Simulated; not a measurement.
# NbIr₃: reading a single point

```
Nb Ir
1.0
     3.94778    0.00000    0.00000
     0.00000    3.94778    0.00000
     0.00000    0.00000    3.94778
Nb Ir
1 3
Direct
  0.00000 0.00000 0.00000
  0.00000 0.50000 0.50000
  0.50000 0.00000 0.50000
  0.50000 0.50000 0.00000
```

Level: r2SCAN, no spin polarisation; 500 eV; 9×9×9 Γ-centred mesh; fermi-dirac occupations (width 0.1 eV); the program, fixed geometry.

- Electronic structure: It is a metal, with about 1.4 states/eV a cell as the mean within 0.25 eV of the Fermi level, mostly Ir d (78 %).
- Formation energy: -0.65 eV an atom against the elements' usual phases (free molecules for gases, crystals otherwise, with no correction for O₂ or N₂), so it is bound against them; other compounds may still compete. Relaxing would lower it.
- Contacts: Nb–Ir at 2.79 Å: least valence density 0.35 e/Å³ and ELF 0.27 there. Ir–Ir at 2.79 Å: least valence density 0.40 e/Å³ and ELF 0.38 there. These are pseudo-fields; inside the PAW spheres they differ from the all-electron ones.
- Stress: The pressure is -11.4 GPa (compression positive), so with the atoms held at these fractions the cell would first shrink.

Origin: a known structure type with other elements, at an estimated volume, so it need not be a known compound.

The run behind this (4 atoms in its input) took 37 s of wall time on one thread (processor not recorded). The command was `dft run input.yaml --threads 1 --pin off --max-ram 2560MiB --backend cpu --events-out ev --progress --plain --runs-dir out`. The program was a development build.
